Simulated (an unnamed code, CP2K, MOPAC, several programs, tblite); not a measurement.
Energy against volume for PbZrO3 in the cubic perovskite structure, at fixed shape and fractional coordinates, computed by several methods (PBE and r2SCAN, where shown, with plane waves in the unnamed code); the cell shown is that of r2SCAN. It is cubic, Pm-3m (No. 221); conventional cell a = 4.160 Å, 14.39 Å³ an atom. Pb has 12 O at 2.94 Å; Zr has 6 O at 2.08 Å; O has 2 Zr at 2.08 Å and 4 Pb at 2.94 Å. Calculated for a static, non-magnetic cell. Energies count from each curve's lowest point; fits are third-order Birch-Murnaghan.

```cif
data_structure
_symmetry_space_group_name_H-M 'Pm-3m'
_symmetry_Int_Tables_number 221
_cell_length_a 4.1595
_cell_length_b 4.1595
_cell_length_c 4.1595
_cell_angle_alpha 90.000
_cell_angle_beta 90.000
_cell_angle_gamma 90.000
_cell_volume 71.97
loop_
_atom_site_label
_atom_site_type_symbol
_atom_site_symmetry_multiplicity
_atom_site_Wyckoff_symbol
_atom_site_fract_x
_atom_site_fract_y
_atom_site_fract_z
_atom_site_occupancy
Pb1 Pb 1 a 0.00000 0.00000 0.00000 1
Zr1 Zr 1 b 0.50000 0.50000 0.50000 1
O1 O 3 c 0.50000 0.50000 0.00000 1
```

PM7 (MOPAC), on the shape of the cell shown, as a cluster of 40 atoms at the zone centre:
```csv
V (Å³/atom),E (meV/atom)
12.666,0.00
13.530,283.61
14.393,604.58
15.257,934.99
16.121,1260.33
```
The lowest point is an end point, so the minimum isn't bracketed.

light PBE (260 eV, its own mesh), on the shape of the cell shown:
```csv
V (Å³/atom),E (meV/atom)
13.242,45.21
13.818,0.00
14.393,14.87
14.969,0.94
15.545,50.03
16.121,15.92
```
The points scatter about a smooth fit, as a low cutoff and a light mesh can make them, so no fit is quoted.

GFN2-xTB (tblite), on the shape of the cell shown, as a cluster of 40 atoms at the zone centre:

| V (Å³/atom) | E (meV/atom) |
| --- | --- |
| 12.666 | 7.96 |
| 13.530 | 0.00 |
| 14.393 | 13.60 |
| 15.257 | 39.51 |
| 16.121 | 80.10 |

The points scatter about a smooth fit, so no fit is quoted.

GFN1-xTB (tblite), on the shape of the cell shown, as a cluster of 40 atoms at the zone centre:
```tsv
V (Å³/atom)	E (meV/atom)
12.666	36.70
13.530	0.00
14.393	8.39
15.257	47.71
16.121	108.24
```
V₀ = 13.76 Å³ an atom and B₀ = 119 GPa.

PBE/DZVP (CP2K), on the shape of the cell shown:
```
V (Å³/atom)  E (meV/atom)
     12.666        171.46
     13.530         47.99
     14.393          0.00
     15.257          7.87
     16.121         56.45
```
V₀ = 14.68 Å³ an atom and B₀ = 157 GPa.

Wall times, where recorded: PBE single point in the unnamed code (6 runs, 5 atoms), 0.46 to 0.65 s each on 2 threads. They ran on Arm Neoverse V1. Each time covers all that its run computed. The hosts were shared with other jobs. The unnamed code was a development build.
